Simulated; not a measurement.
**Relaxing Na₂Tl**

Computed with DFT PBE, scalar-relativistic, plane waves, PAW. Cutoff 420 eV, Γ-centred k mesh, Gaussian smearing, no spin polarisation in the final step.

Na₂Tl was placed on the MoSi2 (C11b) structure type (I4/mmm, No. 139), with Tl in place of Mo, Na in place of Si, at a guessed volume.

```yaml
crystal:
  lattice:
    - [-1.90668, 1.90668, 4.67731]
    - [1.90668, -1.90668, 4.67731]
    - [1.90668, 1.90668, -4.67731]
  atoms:
    - { symbol: Na, position: [0.66500, 0.66500, 0.00000] }
    - { symbol: Na, position: [0.33500, 0.33500, 0.00000] }
    - { symbol: Tl, position: [0.00000, 0.00000, 0.00000] }
```

Cell and atoms relax at zero pressure; the relaxation can't lower the symmetry of the start. After a coarse first stage the cell is made exact in the group found at 0.06 Å.

Energies over the elements count from the elements' standard structures at the same level, with no empirical corrections.

What does it relax into?

It keeps I4/mmm (No. 139). The result has the MoSi2 (C11b) structure. Conventional cell: a = 4.065 Å, c = 11.028 Å. Na is coordinated by 4 Tl at 3.37 Å, 5 Na at 3.50–3.51 Å, 1 Tl at 3.76 Å and 4 Na at 4.06 Å; Tl has 8 Na at 3.37 Å, 2 Na at 3.76 Å and 4 Tl at 4.06 Å.

```xyz
3
Lattice="-2.0325 2.0325 5.5141 2.0325 -2.0325 5.5141 2.0325 2.0325 -5.5141" Properties=species:S:1:pos:R:3 pbc="T T T"
Na    0.0000    0.0000    7.2656
Na    0.0000    0.0000    3.7626
Tl    0.0000    0.0000    0.0000
```

What are its volume, energy, density and gap?

The volume per atom is 30.37 Å³. The density is 4.56 g/cm³. The energy over the elements is -0.09 eV/atom. The gap on the 16×16×16 mesh is 0 eV (a metal).

The final run used a 16×16×16 mesh on its 3-atom cell and 0.10 eV smearing. For metals, differences of a few meV/atom aren't resolved. Spin–orbit coupling is left out. A structure relaxed within its symmetry needn't be a true minimum.

Cost: 3 runs of about 1.3 core-minutes in all, on Intel Xeon 6975P-C (Granite Rapids) (shared hosts).